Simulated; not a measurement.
## Cd2TeO (ordering on rocksalt): the band gap by level of theory

All numbers come from an electronic-structure code. The calculation is non-magnetic, and the structure need not be a phase that has been made.

The cell is Cd2TeO, ordered on the rocksalt lattice (P4/mmm) with 4 atoms a cell; cell and atoms were relaxed with r2SCAN. O is surrounded by 6 Cd at 2.70–2.82 Å; Cd is surrounded by 2 O at 2.70 Å and 4 Te at 2.82 Å; Te is surrounded by 6 Cd at 2.70–2.82 Å; Cd is surrounded by 2 Te at 2.70 Å and 4 O at 2.82 Å.

Space group P4/mmm (No. 123). a = 3.982 Å, b = 3.982 Å, c = 5.399 Å, α = 90.00°, β = 90.00°, γ = 90.00°
```csv
atom,site,symmetry,x,y,z
O,1a,4/mmm,0.0000,0.0000,0.0000
Cd,1b,4/mmm,0.0000,0.0000,0.5000
Te,1d,4/mmm,0.5000,0.5000,0.5000
Cd,1c,4/mmm,0.5000,0.5000,0.0000
```

Relaxed lattice by functional, symmetry kept:

| functional | k mesh | a (Å) | c (Å) | volume (Å³/atom) |
| --- | --- | --- | --- | --- |
| PBE | 6×6×4 | 4.005 | 5.501 | 22.06 |
| r2SCAN | 6×6×4 | 3.982 | 5.399 | 21.40 |

Gaps on the r2SCAN cell, each the least over its mesh and the special points:

| level | k mesh | gap (eV) | kind | edges | least direct gap (eV) | rough cost |
| --- | --- | --- | --- | --- | --- | --- |
| PBE | 6×6×6 | none (overlap 1.45) | – | – | – | 10 core-seconds |
| PBE+SOC | 6×6×6 | none (overlap 1.49) | – | – | – | 50 core-seconds |
| r2SCAN | 6×6×6 | none (overlap 1.10) | – | – | – | 14 core-seconds |

All runs use a smearing of 0.02 eV.
Wave cutoffs: 420 eV, 500 eV (r2SCAN).
Costs come from shared machines and give only the order; PBE's includes the band path.

r2SCAN gives no gap: the lowest nominally empty band dips 1.10 eV below the top of the last filled one (its bottom at M, the top at R), so the cell is a metal or semimetal at this level. With PBE+SOC the bands overlap by 1.49 eV (counted from 1, band 62 peaks at R and band 63 bottoms out at M): no gap.

No level opens a gap, but no hybrid is among them, and semilocal functionals can close a real gap.

Only the levels marked +SOC include spin-orbit coupling.
